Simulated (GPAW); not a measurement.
# HgS (Pm-3m) in GPAW: single point with PBE

Aim: the single point of HgS with PBE.

Everything below comes from runs of GPAW 26.7.0. Logs are shortened: lines on timing, memory, paths and dates and some standing lists are left out, and cuts for length are marked. The log counts tension as positive stress, the text compression.

## Step 1: Starting point

Symmetry: Pm-3m, No. 221, cubic system. Conventional cell: a = 3.719 Å, b = 3.719 Å, c = 3.719 Å, α = 90.00°, β = 90.00°, γ = 90.00°. Hg (site symmetry m-3m) is surrounded by 8 S at 3.22 Å. Around S (site symmetry m-3m) lie 8 Hg at 3.22 Å.

The cell was built by a generator and needn't be a form met in nature.

## Step 2: Single point, PBE

run.py

```python
from ase import Atoms
from ase.dft.bandgap import bandgap
from ase.io import write
from ase.units import GPa
from gpaw import GPAW, PW

atoms = Atoms(['Hg', 'S'],
              cell=[[3.71868808, 0.0, 0.0],
                    [0.0, 3.71868808, 0.0],
                    [0.0, 0.0, 3.71868808]],
              scaled_positions=[[0.0, 0.0, 0.0],
                                [0.5, 0.5, 0.5]],
              pbc=True)

calc = GPAW(mode=PW(450),
            xc='PBE',
            kpts={'size': (6, 6, 6), 'gamma': True},
            occupations={'name': 'fermi-dirac', 'width': 0.05},
            nbands=18,
            maxiter=120,
            txt='gpaw.txt')
atoms.calc = calc
energy = atoms.get_potential_energy()
forces = atoms.get_forces()
stress = atoms.get_stress()
calc.write('gs.gpw')
write('result.traj', atoms)
print(f'Energy: {energy:.6f} eV')
print('Forces (eV/A):')
print(forces.round(4))
print('Stress (GPa):', (stress / GPa).round(3))
print('Fermi level:', round(calc.get_fermi_level(), 4), 'eV')
print(f'Gap: {bandgap(calc)[0]:.4f} eV, direct: {bandgap(calc, direct=True)[0]:.4f} eV')
```

Potentials or basis: GPAW PAW data sets (gpaw-data 1.2.1), pw.

Command:

```bash
> OMP_NUM_THREADS=1 python run.py
```

gpaw.txt:

```text
__  _  _
 | _ |_)|_||  |
 |__||  | ||/\| - 26.7.0

Input parameters:
  mode=PW(ecut=450.00000000000006),
  kpts=MonkhorstPack(size=(6, 6, 6), gamma=True),
  maxiter=120,
  nbands=18,
  occupations=Occupations(name='fermi-dirac', width=0.05),
  xc=XC(name='PBE')

Diagonalizing LCAO Hamiltonian
Converting LCAO to pw mode
   .--------.
  /|        |
 * |        |
 | |   S    |
 | |        |
 | .--------.
 |/        /
 Hg-------*

Atoms  # Å, Bohr magnetons
|   | symbol |        x |        y |        z |    initial magnetic moments |
|---|--------|----------|----------|----------|-----------------------------|
| 0 |     Hg | 0.000000 | 0.000000 | 0.000000 | ( 0.0000,  0.0000,  0.0000) |
| 1 |      S | 1.859344 | 1.859344 | 1.859344 | ( 0.0000,  0.0000,  0.0000) |

Unit cell  # Å
| periodic |        x |        y |        z |  lengths |    angles |
|----------|----------|----------|----------|----------|-----------|
|      yes | 3.718688 | 0.000000 | 0.000000 | 3.718688 | 90.000000 |
|      yes | 0.000000 | 3.718688 | 0.000000 | 3.718688 | 90.000000 |
|      yes | 0.000000 | 0.000000 | 3.718688 | 3.718688 | 90.000000 |

Number of symmetries: 48
Symmetry operations  # r_c * U_cc + t_c -> r_c
|    | kind |            matrix            |
|----|------|------------------------------|
|  0 |  E   |  1, 0, 0,  0, 1, 0,  0, 0, 1 |
|  1 |  σ   |  1, 0, 0,  0, 1, 0,  0, 0,-1 |
|  2 |  σ   |  1, 0, 0,  0, 0, 1,  0, 1, 0 |
|  3 |  C4  |  1, 0, 0,  0, 0, 1,  0,-1, 0 |
|  4 |  C4  |  1, 0, 0,  0, 0,-1,  0, 1, 0 |
|  5 |  σ   |  1, 0, 0,  0, 0,-1,  0,-1, 0 |
|  6 |  σ   |  1, 0, 0,  0,-1, 0,  0, 0, 1 |
|  7 |  C2  |  1, 0, 0,  0,-1, 0,  0, 0,-1 |
|  8 |  σ   |  0, 1, 0,  1, 0, 0,  0, 0, 1 |
|  9 |  C2  |  0, 1, 0,  1, 0, 0,  0, 0,-1 |
| 10 |  C3  |  0, 1, 0,  0, 0, 1,  1, 0, 0 |
| 11 |  S6  |  0, 1, 0,  0, 0, 1, -1, 0, 0 |
| 12 |  S6  |  0, 1, 0,  0, 0,-1,  1, 0, 0 |
| 13 |  C3  |  0, 1, 0,  0, 0,-1, -1, 0, 0 |
| 14 |  C4  |  0, 1, 0, -1, 0, 0,  0, 0, 1 |
| 15 |  S4  |  0, 1, 0, -1, 0, 0,  0, 0,-1 |
| 16 |  C3  |  0, 0, 1,  1, 0, 0,  0, 1, 0 |
| 17 |  S6  |  0, 0, 1,  1, 0, 0,  0,-1, 0 |
| 18 |  σ   |  0, 0, 1,  0, 1, 0,  1, 0, 0 |
| 19 |  C4  |  0, 0, 1,  0, 1, 0, -1, 0, 0 |
| 20 |  C2  |  0, 0, 1,  0,-1, 0,  1, 0, 0 |
| 21 |  S4  |  0, 0, 1,  0,-1, 0, -1, 0, 0 |
| 22 |  S6  |  0, 0, 1, -1, 0, 0,  0, 1, 0 |
| 23 |  C3  |  0, 0, 1, -1, 0, 0,  0,-1, 0 |
| 24 |  S6  |  0, 0,-1,  1, 0, 0,  0, 1, 0 |
| 25 |  C3  |  0, 0,-1,  1, 0, 0,  0,-1, 0 |
| 26 |  C4  |  0, 0,-1,  0, 1, 0,  1, 0, 0 |
| 27 |  σ   |  0, 0,-1,  0, 1, 0, -1, 0, 0 |
| 28 |  S4  |  0, 0,-1,  0,-1, 0,  1, 0, 0 |
| 29 |  C2  |  0, 0,-1,  0,-1, 0, -1, 0, 0 |
| 30 |  C3  |  0, 0,-1, -1, 0, 0,  0, 1, 0 |
| 31 |  S6  |  0, 0,-1, -1, 0, 0,  0,-1, 0 |
| 32 |  C4  |  0,-1, 0,  1, 0, 0,  0, 0, 1 |
| 33 |  S4  |  0,-1, 0,  1, 0, 0,  0, 0,-1 |
| 34 |  S6  |  0,-1, 0,  0, 0, 1,  1, 0, 0 |
| 35 |  C3  |  0,-1, 0,  0, 0, 1, -1, 0, 0 |
| 36 |  C3  |  0,-1, 0,  0, 0,-1,  1, 0, 0 |
| 37 |  S6  |  0,-1, 0,  0, 0,-1, -1, 0, 0 |
| 38 |  σ   |  0,-1, 0, -1, 0, 0,  0, 0, 1 |
| 39 |  C2  |  0,-1, 0, -1, 0, 0,  0, 0,-1 |
| 40 |  σ   | -1, 0, 0,  0, 1, 0,  0, 0, 1 |
| 41 |  C2  | -1, 0, 0,  0, 1, 0,  0, 0,-1 |
| 42 |  C2  | -1, 0, 0,  0, 0, 1,  0, 1, 0 |
| 43 |  S4  | -1, 0, 0,  0, 0, 1,  0,-1, 0 |
| 44 |  S4  | -1, 0, 0,  0, 0,-1,  0, 1, 0 |
| 45 |  C2  | -1, 0, 0,  0, 0,-1,  0,-1, 0 |
| 46 |  C2  | -1, 0, 0,  0,-1, 0,  0, 0, 1 |
| 47 |  i   | -1, 0, 0,  0,-1, 0,  0, 0,-1 |

BZ-sampling:
  Number of BZ points: 216
  Number of IBZ points: 20

  Monkhorst-Pack size: [6, 6, 6]
  Monkhorst-Pack shift: [0.08333333333333333, 0.08333333333333333, 0.08333333333333333]

K-points  # in reciprocal-cell coordinates
|     |                                coordinates |     weight |
|-----|--------------------------------------------|------------|
|   0 | (  0.00000000,   0.00000000,   0.00000000) | 0.00462963 |
|   1 | (  0.16666667,   0.00000000,   0.00000000) | 0.02777778 |
|   2 | (  0.16666667,   0.16666667,   0.00000000) | 0.05555556 |
|   3 | (  0.16666667,   0.16666667,   0.16666667) | 0.03703704 |
|   4 | (  0.33333333,   0.00000000,   0.00000000) | 0.02777778 |
|   5 | (  0.33333333,   0.16666667,   0.00000000) | 0.11111111 |
|   6 | (  0.33333333,   0.16666667,   0.16666667) | 0.11111111 |
|   7 | (  0.33333333,   0.33333333,   0.00000000) | 0.05555556 |
|   8 | (  0.33333333,   0.33333333,   0.16666667) | 0.11111111 |
|   9 | (  0.33333333,   0.33333333,   0.33333333) | 0.03703704 |
| ... |                                            |            |
|  19 | (  0.50000000,   0.50000000,   0.50000000) | 0.00462963 |

Plane wave coefficients: 1141
Cutoff: 450.00000000000006 eV

Spin-components: 1 (collinear spins)
Bands:           18
Projectors:      11
Spin-degeneracy: 2
Datatype:        complex128

Parallelization:
  kpt:    1
  domain: 1
  band:   1

Density:
  Valence electrons: 24.0
  Components: 1
  Grid points: [20 20 20]
  Charge: 0.0  # |e|

Potential:
  Grid points: [20 20 20]

species:
  Hg:
    name:    Mercury
    Z:       80.0
    valence: 18
    core:    62
    charge:  0.0  # [|e|]
    compensation charges:
      type: gauss
      rc: 0.41  # [Å]
      lmax: 2
    cutoffs:
      filter: 2.17  # [Å]
      core: 2.06  # [Å]
    projectors
    | kind |    occ | energy [eV] | rcut [Å] |
    |------|--------|-------------|----------|
    |   6s |  2.000 |      -6.783 |    1.307 |
    |   5p |  6.000 |     -66.572 |    1.291 |
    |   6p |  0.000 |      -1.056 |    1.291 |
    |   5d | 10.000 |      -9.891 |    1.302 |
    |    s |        |      20.429 |    1.307 |
    |    d |        |      17.320 |    1.302 |

    Using partial waves for Hg as LCAO basis

  S:
    name:    Sulfur
    Z:       16.0
    valence: 6
    core:    10
    charge:  0.0  # [|e|]
    compensation charges:
      type: gauss
      rc: 0.24  # [Å]
      lmax: 2
    cutoffs:
      filter: 1.77  # [Å]
      core: 1.66  # [Å]
    projectors
    | kind |    occ | energy [eV] | rcut [Å] |
    |------|--------|-------------|----------|
    |   3s |  2.000 |     -17.254 |    0.974 |
    |   3p |  4.000 |      -7.008 |    0.979 |
    |    s |        |       9.957 |    0.974 |
    |    p |        |      20.203 |    0.979 |
    |    d |        |       0.000 |    0.900 |

    Using partial waves for S as LCAO basis

Reference energy: -544013.398625  # eV

eigensolver:
  PPCG
  Converge bands: occupied
  niter=2

density mixing:
  MSR1-Mixer
  Pratt-step length: 0.05
  Maximum mixing coefficient: 0.75
  Old densities: 10
  SVD Regularization: 0.005
  Good broyden scale: 1.0
  Trust region scale: 1.0
  Backstep threshold: 4.0
  History deletion threshold: 6.0
  Fourier metric: weight=20.0, sigma=0.015

occupation numbers:
  Fermi-Dirac:
    width: 0.0500  # eV

poisson solver:
  ecut: 3600.0000000000005  # eV

xc functional:
  name: PBE with 2 nearest neighbor stencil

convergence criteria:
- Maximum [total energy] change in last 3 cyles: 0.0005 eV / valence electron
- Maximum integral of absolute [dens]ity change: 0.0001 electrons / valence electron
- Maximum integral of absolute [eigenst]ate change: 4e-08 eV^2 / valence electron
maximum number of iterations: 120

SCF iterations
|iter     | |      energy | eigst |  dens |
|---------|-|-------------|-------|-------|
|iter:   1| |   -4.290163 | -0.31 |       |
|iter:   2| |   -4.094159 | -2.15 | -1.16 |
|iter:   3| |   -3.759663 | -1.78 | -1.21 |
|iter:   4| |   -3.743993 | -2.77 | -1.76 |
|iter:   5| |   -3.750164 | -2.67 | -1.91 |
|iter:   6| |   -3.748738c| -4.34 | -2.38 |
|iter:   7| |   -3.748990c| -4.78 | -3.21 |
|iter:   8| |   -3.749023c| -5.31 | -3.50 |
|iter:   9| |   -3.749017c| -6.95 | -4.07c|
|iter:  10| |   -3.749017c| -7.99c| -5.00c|

Converged in 10 steps
Energy contributions relative to reference atoms: (reference = -544013.398625)

Energy contributions:
  Kinetic:          17.226141
  Coulomb:         -14.154780
  Zero:             -2.143375
  External:          0.000000
  Xc:               -4.661821
  Entropy:          -0.030365
  Spinorbit:         0.000000
  ----------------------------
  Free energy:      -3.764200
  Extrapolated:     -3.749017

dipole moment: (-12.694711, -12.694711, -12.694711)  # |e|*Ang

Fermi level: 3.742
Eigenvalues  # (at kpt = [0.000, 0.000, 0.000])
| band index |      eig [eV] | occ [0-2] |
|------------|---------------|-----------|
|          0 |       -58.601 |     2.000 |
|        ... |               |           |
|          5 |        -2.371 |     2.000 |
|          6 |        -1.861 |     2.000 |
|          7 |        -1.861 |     2.000 |
|          8 |        -1.861 |     2.000 |
|          9 |         1.397 |     2.000 |
|         10 |         3.028 |     2.000 |
|         11 |         3.028 |     2.000 |
|         12 |         3.028 |     2.000 |
|         13 |        11.433 |     0.000 |
|         14 |        11.433 |     0.000 |
|         15 |        13.792 |     0.000 |
|         16 |        13.792 |     0.000 |
|         17 |        13.792 |     0.000 |

No gap
No difference between direct/indirect transitions

Forces  # eV/Ang
|       x |       y |       z |
|---------|---------|---------|
| 0.00000 | 0.00000 | 0.00000 |  # Hg   0
| 0.00000 | 0.00000 | 0.00000 |  # S    1

Stress tensor  # eV/Ang^3
|        x |        y |        z |
|----------|----------|----------|
| 0.048105 | 0.000000 | 0.000000 |
| 0.000000 | 0.048105 | 0.000000 |
| 0.000000 | 0.000000 | 0.048105 |

# Writing to gs.gpw (mode='')
```

It took 6.8 s on 1 thread of Arm Neoverse V2, shared host; peak memory 0.14 GiB.

What came out:

| Property | Result |
| --- | --- |
| Free energy | -3.7642 eV |
| Pressure | -7.7 GPa |
| Band gap on the k mesh | none (metal or under the smearing width) |

Caveat: the cutoff is short for stress and forces, so pressures can be off by a GPa or more. Spin-orbit coupling is left out, which matters for the levels of Hg.
